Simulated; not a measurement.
# Trial structures of Sn₆Ge: starts and ends

Computed with an electronic-structure code, DFT PBE, scalar-relativistic, plane waves, PAW. All cells share a 420 eV cutoff and Γ-centred k meshes spaced about 0.3 Å⁻¹ or finer (0.25 for metals, 2π included). No spin polarisation in the final relaxations.

Each guess was relaxed in cell and atoms at zero pressure, within the symmetry of its start. These are static total energies at zero pressure. Coordination counts Sn atoms around Ge (those within 1.25 times the shortest such distance or 1.15 times the sum of covalent radii, 1.27 where that leaves under three; the shortest distance is added where it exceeds 1.18 times the sum of covalent radii).

| guess | made from | start group | V start (Å³/atom) | end group | V end (Å³/atom) | coordination at the end | gap on mesh (eV) | E over the lowest end (meV/atom) |
| --- | --- | --- | --- | --- | --- | --- | --- | --- |
| 1 | a cell proposed by chemical analogy | R-3 | 33.1 | R-3 | 34.7 | Ge 3 | 0 | 0 |
| 2 | random cell | P4/mmm | 26.4 | ? | ? | ? | ? | ? |
| 3 | a cell proposed by chemical analogy | P6/m | 25.5 | P6/m | 27.2 | Ge 6 from 3.1 Å | 0 | 74 |
| 4 | Ti6O type | P-31m | 30.2 | P-31m | 28.4 | Ge 6 | 0 | 130 |
| 5 | random cell | P4/mmm | 27.3 | P4/mmm | 28.2 | Ge 6 | 0 | 133 |
| 6 | TeF6 type | R-3 | 25.8 | R-3 | 27.1 | Ge 6 | 0 | 79 |

Guess 2 as it starts:

```cif
data_structure
_symmetry_space_group_name_H-M 'P 1'
_symmetry_Int_Tables_number 1
_cell_length_a 5.1489
_cell_length_b 5.1489
_cell_length_c 6.9705
_cell_angle_alpha 90.000
_cell_angle_beta 90.000
_cell_angle_gamma 90.000
_cell_volume 184.79
loop_
_atom_site_label
_atom_site_type_symbol
_atom_site_fract_x
_atom_site_fract_y
_atom_site_fract_z
_atom_site_occupancy
Sn1 Sn 0.00000 0.50000 0.80530 1
Sn2 Sn 0.50000 0.00000 0.80530 1
Sn3 Sn 0.00000 0.50000 0.19470 1
Sn4 Sn 0.50000 0.00000 0.19470 1
Sn5 Sn 0.50000 0.50000 0.50000 1
Sn6 Sn 0.00000 0.00000 0.50000 1
Ge1 Ge 0.00000 0.00000 0.00000 1
```

**Question.** Fill in the missing row: what does this guess relax into, and where does it rank?

**Answer.** It ends in space group P4/mmm (No. 123), with a = 4.729 Å, c = 8.772 Å, 28.0 Å³/atom and no gap. It lies 92 meV/atom over the lowest end, above guess 6 and below guess 4. Counting Sn atoms around Ge, this end has Ge 8 and the lowest (guess 1) has Ge 3.

```
CELL_PARAMETERS angstrom
4.72873 0.00000 0.00000
0.00000 4.72873 0.00000
0.00000 0.00000 8.77239
ATOMIC_POSITIONS crystal
Sn 0.00000 0.50000 0.78425
Sn 0.50000 0.00000 0.78425
Sn 0.00000 0.50000 0.21575
Sn 0.50000 0.00000 0.21575
Sn 0.50000 0.50000 0.50000
Sn 0.00000 0.00000 0.50000
Ge 0.00000 0.00000 0.00000
```

Energies over the elements count from the elements' standard structures at the same level, with no fitted energy shifts. The references include grey tin.

**Question.** Is the lowest end bound against the elements?

**Answer.** Too close to call: its formation energy is +0.02 eV/atom. The formation energy is too near zero to say whether this cell lies below the elements.

The k mesh leaves some 4 meV/atom of noise in the energy of each metallic cell. The zero gap of R-3 at 34.7 Å³/atom may come from the functional, which often closes small gaps. Cells relaxed within their symmetry can be saddle points. A lower structure may well exist outside this small set. Some candidate types were left out of the draw beforehand, so a known form may be missing.

The open R-3 end lies well below all the dense ones, by at least 74 meV/atom. Its volume, 34.7 Å³/atom against 27.1 to 28.4 for the rest, suggests a network related to grey tin, where directional sp³ bonds outweigh the gain from close packing. Three Sn neighbours around Ge would fit this if a Ge–Ge bond, which the count leaves out, completes a tetrahedron. The dense ends resemble white tin, with more but weaker, largely metallic contacts. Coordination alone does not order them: the eight-coordinate end lies below two of the six-coordinate ones.

The near-zero formation energy of the best cell fits the known absence of intermediate compounds in the Ge–Sn system: both elements are tetravalent and close in electronegativity, so mixing brings little ionic gain to offset the size mismatch. The dense ends are clearly unbound against the elements. Heating could narrow their gap to the open form, since the softer vibrations of metallic tin favour it entropically, as in the grey-to-white transition.

Time and hardware: 12 of the runs behind this (PBE cell relaxation; inputs of 7 to 14 atoms) took 29 s to 5.1 min of wall time each (median 2.1 min), on 1 to 4 threads of Arm Neoverse V2. Launch command of the longest: `dft run input.yaml --threads 1 --pin off --max-ram 2560MiB --backend cpu --events-out ev --progress --plain --runs-dir out`. The hosts were shared with other jobs. The program was a development build.
